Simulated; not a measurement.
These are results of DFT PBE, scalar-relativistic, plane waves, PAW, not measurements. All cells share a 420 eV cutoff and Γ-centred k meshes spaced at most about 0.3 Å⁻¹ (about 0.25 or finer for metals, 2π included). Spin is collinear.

Temperature and zero-point effects are left out.

Two relaxed structures of Ni3Pt2:

A. (parallel moments up to 0.8 μB)

```xyz
10
Lattice="2.6773 0.0000 0.0000 -1.3387 2.3186 0.0000 0.0000 0.0000 21.3044" Properties=species:S:1:pos:R:3 pbc="T T T"
Ni    0.0000    1.5458   20.3529
Ni    0.0000    1.5458    7.7810
Ni    0.0000    1.5458   11.6133
Ni    1.3387    0.7729    0.9516
Ni    1.3387    0.7729    9.6912
Ni    1.3387    0.7729   13.5235
Pt    0.0000    1.5458    3.1153
Pt    0.0000    1.5458   15.6793
Pt    1.3387    0.7729    5.6251
Pt    1.3387    0.7729   18.1892
```

B. (parallel moments up to 0.8 μB)

```xyz
5
Lattice="1.3437 0.7758 10.5090 -1.3437 0.7758 10.5090 0.0000 -1.5516 10.5090" Properties=species:S:1:pos:R:3 pbc="T T T"
Ni    0.0000    0.0000    9.5574
Ni    0.0000    0.0000   15.7636
Ni    0.0000    0.0000   21.9697
Pt    0.0000    0.0000   28.4163
Pt    0.0000    0.0000    3.1108
```

**Question.** Which is lower in energy, and by how much?

**Answer.** B is lower, by 80 meV/atom. A has Ni and Pt ordered on hcp sites, space group P-3m1 (No. 164), 13.2 Å³/atom and no gap on its mesh; B has Ni and Pt ordered on fcc sites, space group R-3m (No. 166), 13.1 Å³/atom and no gap. Counting all near atoms (those within 1.25 times the shortest distance at each site; a plus sign parts nearer from farther groups), A has Ni 12, Pt 9+3 and B has Ni 12, Pt 12. Both come from invented guesses.

Spin–orbit coupling, which can matter for Pt, is left out. The magnetic state reached may not be the lowest. Cells relaxed within their symmetry can be saddle points. Some structure types and database cells were kept out of the candidates from the start, so a known form may be missing.
